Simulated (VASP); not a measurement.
# CdO (Pm-3m) in VASP: a series of runs, part 4 of 4

VASP 6.6.1. Earlier steps stand in the parts before.

## Step 6: Relaxation of cell and atoms, LDA, target pressure 18 GPa, at which the enthalpy is minimised

This run uses another cell than the first one, of 10.70 Å³/atom, 1.091 times its volume.

INCAR

```
ALGO = Normal
EDIFF = 1E-7
EDIFFG = -0.002
ENCUT = 520
IBRION = 2
ISIF = 3
ISMEAR = 0
LASPH = T
LCHARG = F
LREAL = F
LWAVE = F
NELM = 100
NSW = 80
PREC = Accurate
PSTRESS = 180.0
SIGMA = 0.1
```

KPOINTS

```
k-points
0
Gamma
  14 14 14
```

POSCAR

```
CdO                                     
1.0
    2.7759149563     -0.0000000000      0.0000000000
   -0.0000000000      2.7759149563      0.0000000000
   -0.0000000000     -0.0000000000      2.7759149563
  Cd              O             
     1     1
Direct
     0.0000000000000000    1.0000000000000000    1.0000000000000000
     0.5000000000000000    0.5000000000000000    0.5000000000000000
```

Potentials or basis: VASP PAW LDA potentials, release 64 (Cd, O).

Command:

```sh
$ cat potpaw_LDA.64/Cd/POTCAR potpaw_LDA.64/O/POTCAR > POTCAR
$ mpirun -np 1 vasp_std > vasp.out
```

OUTCAR:

```text
EDIFF = 1E-7
   EDIFFG = -0.002
   ENCUT = 520
   IBRION = 2
   ISIF = 3
   ISMEAR = 0
   LASPH = T
   LREAL = F
   NELM = 100
   NSW = 80
   PREC = Accurate
   PSTRESS = 180.0

 ion  position               nearest neighbor table
   1  0.000  0.000  0.000-   2 2.40   2 2.40   2 2.40   2 2.40   2 2.40   2 2.40   2 2.40   2 2.40

   2  0.500  0.500  0.500-   1 2.40   1 2.40   1 2.40   1 2.40   1 2.40   1 2.40   1 2.40   1 2.40

  LATTYP: Found a simple cubic cell.
 ALAT       =     2.7759149563

  Lattice vectors:

 A1 = (   2.7759149563,   0.0000000000,   0.0000000000)
 A2 = (   0.0000000000,   2.7759149563,   0.0000000000)
 A3 = (   0.0000000000,   0.0000000000,   2.7759149563)

Analysis of symmetry for initial positions (statically):
=====================================================================
 Subroutine PRICEL returns:
 Original cell was already a primitive cell.

 Routine SETGRP: Setting up the symmetry group for a
 simple cubic supercell.

 Subroutine GETGRP returns: Found 48 space group operations
 (whereof 48 operations were pure point group operations)
 out of a pool of 48 trial point group operations.

The static configuration has the point symmetry O_h .

Analysis of symmetry for dynamics (positions and initial velocities):
=====================================================================
 Subroutine PRICEL returns:
 Original cell was already a primitive cell.

 Routine SETGRP: Setting up the symmetry group for a
 simple cubic supercell.

 Subroutine GETGRP returns: Found 48 space group operations
 (whereof 48 operations were pure point group operations)
 out of a pool of 48 trial point group operations.

The dynamic configuration has the point symmetry O_h .

 Subroutine INISYM returns: Found 48 space group operations
 (whereof 48 operations are pure point group operations),
 and found     1 'primitive' translations

----------------------------------------------------------------------------------------

                                     Primitive cell

  volume of cell :      21.3904

  direct lattice vectors                    reciprocal lattice vectors
     2.775914956  0.000000000  0.000000000     0.360241584  0.000000000  0.000000000
     0.000000000  2.775914956  0.000000000     0.000000000  0.360241584  0.000000000
     0.000000000  0.000000000  2.775914956     0.000000000  0.000000000  0.360241584

  length of vectors
     2.775914956  2.775914956  2.775914956     0.360241584  0.360241584  0.360241584

  position of ions in fractional coordinates (direct lattice)
     0.000000000  0.000000000  0.000000000
     0.500000000  0.500000000  0.500000000

  ion indices of the primitive-cell ions
   primitive index   ion index
                 1           1
                 2           2

----------------------------------------------------------------------------------------

 KPOINTS: k-points

Automatic generation of k-mesh.
 Grid dimensions read from file:
 generate k-points for:   14   14   14

 Generating k-lattice:
[... 45 lines left out ...]
   number of dos      NEDOS =    301   number of ions     NIONS =      2
   total plane-waves  NPLWV =  13824
   dimension x,y,z NGX =    24 NGY =   24 NGZ =   24
   dimension x,y,z NGXF=    48 NGYF=   48 NGZF=   48
   ions per type =               1   1
   NGX,Y,Z   is equivalent  to a cutoff of  14.37, 14.37, 14.37 a.u.
   NGXF,Y,Z  is equivalent  to a cutoff of  28.75, 28.75, 28.75 a.u.
 SYSTEM =  unknown system
   PREC   = accura    normal or accurate (medium, high low for compatibility)
   ISTART =      0    job   : 0-new  1-cont  2-samecut
   ICHARG =      2    charge: 1-file 2-atom 10-const
   ISPIN  =      1    spin polarized calculation?
   LNONCOLLINEAR =      F non collinear calculations
   LSORBIT =      F    spin-orbit coupling
   LASPH  =      T    aspherical Exc in radial PAW
   ENCUT  =  520.0 eV  38.22 Ry    6.18 a.u.   5.16  5.16  5.16*2*pi/ulx,y,z
   NELM   =    100;   NELMIN=  2; NELMDL= -5     # of ELM steps
   EDIFF  = 0.1E-06   stopping-criterion for ELM
   LREAL  =      F    real-space projection
   EDIFFG = -.2E-02   stopping-criterion for IOM
   NSW    =     80    number of steps for IOM
   IBRION =      2    ionic relax: 0-MD 1-quasi-New 2-CG
   NFREE  =      1    steps in history (QN), initial steepest desc. (CG)
   ISIF   =      3    stress and relaxation
   ISYM   =      2    0-nonsym 1-usesym 2-fastsym
   POTIM  = 0.5000    time-step for ionic-motion
   TEBEG  =    0.0;   TEEND  =   0.0 temperature during run
   PSTRESS=  180.0 pullay stress
   NELECT =      18.0000    total number of electrons
   NUPDOWN=      -1.0000    fix difference up-down
   EMIN   =  10.00;   EMAX   =-10.00  energy-range for DOS
   EFERMI =   0.00;   METHOD = LEGACY
   ISMEAR =     0;   SIGMA  =   0.10  broadening in eV -4-tet -1-fermi 0-gaus
   EFERMI_NEDOS =   21; number of points for ismear=-14 and -15
   IALGO  =     38    algorithm
   IMIX   =      4    mixing-type and parameters
     AMIX     =   0.40;   BMIX     =  1.00
     AMIX_MAG =   1.60;   BMIX_MAG =  1.00
  volume/ion in A,a.u.               =      10.70        72.17
  Fermi-wavevector in a.u.,A,eV,Ry     =   1.545585  2.920732 32.502038  2.388832
  Thomas-Fermi vector in A             =   2.650943
   LORBIT       =      0    0 simple, 1 ext, 2 COOP (PROOUT), +10 PAW based schemes
   GGA     = CA    functional components
   LHFCALC =     F    Hartree Fock is set to
   AEXX    =    0.0000 exact exchange contribution
   IVDW    =     0    specifies the selected vdW correction
   LEPSILON=     F    determine dielectric tensor
   LRPA    =     F    only Hartree local field effects (RPA)
 conjugate gradient relaxation of ions
 non-spin polarized calculation
 Gauss-broadening in eV      SIGMA  =   0.10
  energy-cutoff  :      520.00
  volume of cell :       21.39
 maximum number of plane-waves:       591
 NGX is ok and might be reduce to    24
   NGX = 11   NGY = 11   NGZ = 11

--------------------------------------- Ionic step        1  -------------------------------------------

 number of electron      18.0000002 magnetization

 Free energy of the ion-electron system (eV)
  ---------------------------------------------------
  ext. energy  EPLUGINS =         0.00000000
  ---------------------------------------------------
  free energy    TOTEN  =        -8.48607724 eV

  energy without entropy =       -8.48547223  energy(sigma->0) =       -8.48577473

------------------------ aborting loop because EDIFF is reached ----------------------------------------

  FORCE on cell =-STRESS in cart. coord.  units (eV):
  Direction    XX          YY          ZZ          XY          YZ          ZX
  --------------------------------------------------------------------------------------
  -------------------------------------------------------------------------------------
  Total        2.4257448      2.4257448      2.4257448     -0.0000000      0.0000000     -0.0000000
  in kB      181.6925893    181.6925893    181.6925893     -0.0000000      0.0000000     -0.0000000
  external PRESSURE =       1.6925893 kB  Pullay stress =     180.0000000 kB
[... 63 lines left out ...]
--------------------------------------- Ionic step        3  -------------------------------------------

 number of electron      18.0000002 magnetization

 Free energy of the ion-electron system (eV)
  ---------------------------------------------------
  ext. energy  EPLUGINS =         0.00000000
  ---------------------------------------------------
  free energy    TOTEN  =        -8.48787250 eV

  energy without entropy =       -8.48726714  energy(sigma->0) =       -8.48756982

 E-fermi :   3.7765     XC(G=0): -13.4396

 val. band max:        3.7404192565   @ k =   0.5000   0.0000   0.0000
 cond. band min:       4.0380623345   @ k =   0.0714   0.0714   0.0000
 fundamental gap:      0.2976430780
 Fermi energy:         3.7765243233

 k-point     1 :       0.0000    0.0000    0.0000
  band No.  band energies     occupation
      1     -14.3961      2.00000
      2      -5.0703      2.00000
      3      -5.0703      2.00000
      4      -2.8519      2.00000
      5      -2.8519      2.00000
      6      -2.8519      2.00000
      7       2.2471      2.00000
      8       2.2471      2.00000
      9       2.2471      2.00000
     10       2.6864      2.00000
     11      18.7386      0.00000
     12      18.7386      0.00000
     13      21.4181      0.00000
[... 354 lines left out ...]
  band No.  band energies     occupation
      1     -13.2691      2.00000
      2      -4.8530      2.00000
      3      -4.2067      2.00000
      4      -3.7410      2.00000
      5      -3.5976      2.00000
      6      -3.0775      2.00000
      7      -0.7368      2.00000
      8       1.3891      2.00000
      9       3.4072      2.00000
     10       8.3643      0.00000
     11      12.5433      0.00000
     12      16.1557      0.00000
     13      20.0766      0.00000

 [... further k-points ...]
[... 5 lines left out ...]
  --------------------------------------------------------------------------------------
  -------------------------------------------------------------------------------------
  Total        2.4047028      2.4047028      2.4047028      0.0000000     -0.0000000     -0.0000000
  in kB      179.9827254    179.9827254    179.9827254      0.0000000     -0.0000000     -0.0000000
  external PRESSURE =      -0.0172746 kB  Pullay stress =     180.0000000 kB
[... 21 lines left out ...]
  energy  without entropy=       -8.4872671402  energy(sigma->0) =       -8.48756982

  enthalpy is  TOTEN    =        -6.0829389372 eV   P V=        2.4049335628

 reached required accuracy - stopping structural energy minimisation
```

OSZICAR:

```text
N       E                     dE             d eps       ncg     rms          rms(c)
DAV:   1     0.118328115151E+03    0.11833E+03   -0.11070E+04  3336   0.148E+03
[... 21 lines left out ...]
       N       E                     dE             d eps       ncg     rms          rms(c)
DAV:   1    -0.848800178328E+01    0.20023E-02   -0.27473E-03  3295   0.813E-01    0.779E-02
DAV:   2    -0.848788521840E+01    0.11656E-03   -0.26062E-04  3270   0.266E-01    0.304E-02
DAV:   3    -0.848787388986E+01    0.11329E-04   -0.27118E-05  3610   0.102E-01    0.286E-02
DAV:   4    -0.848787285019E+01    0.10397E-05   -0.18641E-06  3355   0.157E-02    0.143E-02
DAV:   5    -0.848787249633E+01    0.35387E-06   -0.21792E-07  3300   0.680E-03    0.101E-03
DAV:   6    -0.848787250005E+01   -0.37198E-08   -0.25841E-08  1640   0.206E-03
   3 F= -.60829389E+01 E0= -.60826363E+01  d E =-.900220E-05
```

Wall time 17 s (1 thread of Intel Xeon 6975P-C (Granite Rapids), shared host); peak memory 0.15 GiB.

What came out:

```yaml
Free_energy: -8.4879 eV
Relaxed_volume: 10.70 Å³/atom
Relaxed_cell: a = 2.777 Å, b = 2.777 Å, c = 2.777 Å, α = 90.00°, β = 90.00°, γ = 90.00°
Space_group_after_relaxing_to_0.05_Å: Pm-3m (No. 221)
Energy_change_on_relaxing_the_enthalpy_is_what_falls: -0.9 meV/atom
Ionic_steps: 3
Pressure_after_relaxing: 18.0 GPa
Band_gap_on_the_k_mesh: none (metal or under the smearing width)
```

The path:
| step | energy change (eV) | largest force (eV/Å) | pressure (GPa) | volume (Å³) |
| --- | --- | --- | --- | --- |
| 1 | 0.0000 | 0.0000 | 18.17 | 21.39 |
| 2 | -0.0039 | 0.0000 | 17.77 | 21.43 |
| 3 | -0.0018 | 0.0000 | 18.00 | 21.41 |

Final structure:
```
CELL_PARAMETERS angstrom
2.77660 0.00000 0.00000
0.00000 2.77660 0.00000
0.00000 0.00000 2.77660
ATOMIC_POSITIONS crystal
Cd 0.00000 0.00000 0.00000
O 0.50000 0.50000 0.50000
```

Caveat: the cell is relaxed towards a set pressure, so the enthalpy falls and the energy may rise.

## Step 7: Summary

| cell | target pressure | gap on the mesh (eV) | pressure (GPa) |
| --- | --- | --- | --- |
| relaxed to 45 GPa | 45 GPa | none | 45.0 |
| relaxed to 112.5 GPa | 112.5 GPa | 0.20 | 112.5 |
| relaxed to 18 GPa | 18 GPa | none | 18.0 |

Alike in all rows: task relaxation of cell and atoms; level LDA; potentials or basis VASP PAW LDA potentials, release 64 (Cd, O); no spin polarisation; k mesh 14 × 14 × 14; cutoff (eV) 520; smearing gaussian 0.1 eV.

Caveats: the cell is relaxed towards a set pressure, so the enthalpy falls and the energy may rise.

Total energies depend on the potentials used, so only differences within one code and one set of settings carry meaning.
